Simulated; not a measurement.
input.yaml

```yaml
crystal:
  lattice:
    - [0.0, 1.7658874545, 1.7658874545]
    - [1.7658874545, 0.0, 1.7658874545]
    - [1.7658874545, 1.7658874545, 0.0]
  atoms:
    - { symbol: C, position: [0.5, 0.5, 0.5] }
    - { symbol: C, position: [0.75, 0.75, 0.75] }
hamiltonian:
  xc: lda
  pseudopotentials:
    kind: paw_fr
    paw:
      C: "pseudopotentials/C.paw"
basis:
  ecutwfc: 420
  fft_grid_basis: typed
kpoints:
  mp_grid: { grid: [11, 11, 11], shift: [0, 0, 0] }
magnetization:
  noncollinear: true
  spin_orbit: true
scf:
  occupations: { method: fermi_dirac, width: 0.05 }
```

Output

```
Warning: the record states the generating functional pbe (its physics header spells it `PBE`), which answers neither for hamiltonian.xc's functional nor for the lda family's — results may be inconsistent (PPs are generated against a specific XC)
Engine: dft, aarch64-unknown-linux-gnu
Pseudopotentials: kind: paw_fr
Pseudopotential: C, paw_fr, valence charge 4, recommended cutoff 420 eV (normal) 
Functional definition: SPW92
  exchange = slater_x
  correlation = pw_c
non-collinear run that drives no moment, with spin-orbit: no starting moment large enough to seed its density (crystal.atoms[].spin), no starting occupations that ask for one, no magnetisation constraint and no magnetic field, so the semilocal B_xc is pinned to zero
Crystal: 2 atoms, lattice volume = 11.013 Å³
Basis set: ecut = 420 eV, 181 PW (Γ)
Bands: 16, of which v1, the nominal top of the filled ones, is band 8 counted from 1 (7 counted from 0)
Symmetry: 48 space group operations + 48 with time reversal
Magnetic group: BNS 227.129 (UNI 1631), of the structure as read, at distance tolerance 2.2e-5 Å
k-points: 56 of 1331
Projection manifold: j_resolved (fully-relativistic pseudo-atomic orbitals)
Non-local potential: C, projectors of the file, l = 0: 2, l = 1: 4, l = 2: 2
PAW form: soft (Blöchl's): semilocal exchange-correlation on the pseudo side does not see the compensation charge
PAW frozen core: C, regenerated for the run's functional, and the local potential with it (the file was generated under x = pbe(κ = 0.804, μ = 0.2195149727645171), c = pbe(β = 0.06672455060314922))
PAW one-centre angular grid: C, 110 points (default); XC on 64 Gauss nodes
Initial density: superposition of atomic densities (chi_scale 0.1, normalization cell)
Initial wavefunctions: pseudopotential atomic-orbital guess
Functional: x = slater, c = lda
SCF iter   1: F=—  HF=-486.646808 eV  |F-HF|=—  |Δ(HF+E_count)|=         —  Δρ=1.49e-1  dr2=1.75e0  dr2_m=0.00e0 (ungated)  ethr=3.10e-3  |M|=0.00e0 ∫|m|=0.00e0 μB  |m|>n=0.0e0 m-floor=0.0e0 τ_xc=0.0e0  β_m=0.30  ⟨swp⟩=5.5  Hψ=2618  notcnv=0  defer=2
SCF iter   2: F=—  HF=-486.211362 eV  |F-HF|=—  |Δ(HF+E_count)|=   4.35e-1  Δρ=9.30e-2  dr2=6.54e-1  dr2_m=0.00e0 (ungated)  ethr=3.10e-3  |M|=0.00e0 ∫|m|=0.00e0 μB  |m|>n=0.0e0 m-floor=0.0e0 τ_xc=0.0e0  β_m=0.54  ⟨swp⟩=3.0  Hψ=1015  notcnv=0  defer=160
SCF iter   3: F=—  HF=-485.985484 eV  |F-HF|=—  |Δ(HF+E_count)|=   2.26e-1  Δρ=7.29e-3  dr2=1.64e-3  dr2_m=0.00e0 (ungated)  ethr=3.10e-3  |M|=0.00e0 ∫|m|=0.00e0 μB  |m|>n=0.0e0 m-floor=0.0e0 τ_xc=0.0e0  β_m=0.72  ⟨swp⟩=2.1  Hψ=757  notcnv=0  defer=160
SCF iter   4: F=—  HF=-485.986191 eV  |F-HF|=—  |Δ(HF+E_count)|=   7.06e-4  Δρ=7.93e-4  dr2=2.36e-5  dr2_m=0.00e0 (ungated)  ethr=2.05e-5  |M|=0.00e0 ∫|m|=0.00e0 μB  |m|>n=0.0e0 m-floor=0.0e0 τ_xc=0.0e0  β_m=0.83  ⟨swp⟩=2.8  Hψ=681  notcnv=0  defer=160
SCF iter   5: F=—  HF=-485.986210 eV  |F-HF|=—  |Δ(HF+E_count)|=   1.91e-5  Δρ=3.53e-5  dr2=2.65e-8  dr2_m=0.00e0 (ungated)  ethr=1.25e-9  |M|=0.00e0 ∫|m|=0.00e0 μB  |m|>n=0.0e0 m-floor=0.0e0 τ_xc=0.0e0  β_m=0.91  ⟨swp⟩=1.8  Hψ=1284  notcnv=0
SCF iter   6: F=-485.986210 eV  HF=-485.986210 eV  |F-HF|=9.66e-13  |Δ(HF+E_count)|=   2.62e-8  Δρ=1.15e-6  dr2=4.72e-11  dr2_m=0.00e0 (ungated)  ethr=3.32e-10  |M|=0.00e0 ∫|m|=0.00e0 μB  |m|>n=0.0e0 m-floor=0.0e0 τ_xc=0.0e0  ⟨swp⟩=1.0  Hψ=985  notcnv=0
SCF 1 converged in 6 iterations: F = -485.986210 eV  dr2 = 4.72e-11
SCF converged after 6 iterations
Magnetization: |M| = 0.0000 μB,  M = (+0.0000, +0.0000, +0.0000) μB
Absolute magnetization: 0.0000 μB (∫|m|)
  site 0: m = (+0.0000, +0.0000, +0.0000) μB, |m| = 0.0000 μB  (R = 0.63 Å)
  site 1: m = (+0.0000, +0.0000, +0.0000) μB, |m| = 0.0000 μB  (R = 0.63 Å)
Free energy (F): -485.986210 eV
Harris-Foulkes:  -485.986210 eV  (|F-HF|=9.66e-13)
Internal energy: -485.986210 eV  (E = F + TS)
E sigma→0 (E₀):  -485.986210 eV
Fermi energy:    15.669692 eV
--- Per-component energies (eV) ---
  E_band       = 36.058993
  E_kinetic    = 186.500832
  E_local      = -122.224695  (includes V_loc(G=0)·N_el)
  E_nonlocal   = 55.780906
  E_hartree    = 26.159860
  E_xc         = -97.210611
  E_vxc        = -121.031681  (∫ρ·V_xc dr)
  E_paw        = -183.711989  (= ΣΔE_a)
  E_vpaw       = -15.286099  (= ΣTr[D̂ρ^β])
  E_aug_tail   = 0.000017  (compensation charges beyond the density's cutoff)
  E_ewald      = -351.406232
  E_core_change = 0.125702  (= ΣΔE_core)
  E_smearing   = -0.000000  (= −TS)
  E_closure    = 0.000000  (closes the sum)
  Σ components = -485.986210   (vs F -485.986210, Δ=0.00e0)
```

Timing: the run behind this (2 atoms in its input) took 0.79 s of wall time on 2 threads (processor not recorded). The program was a development build.
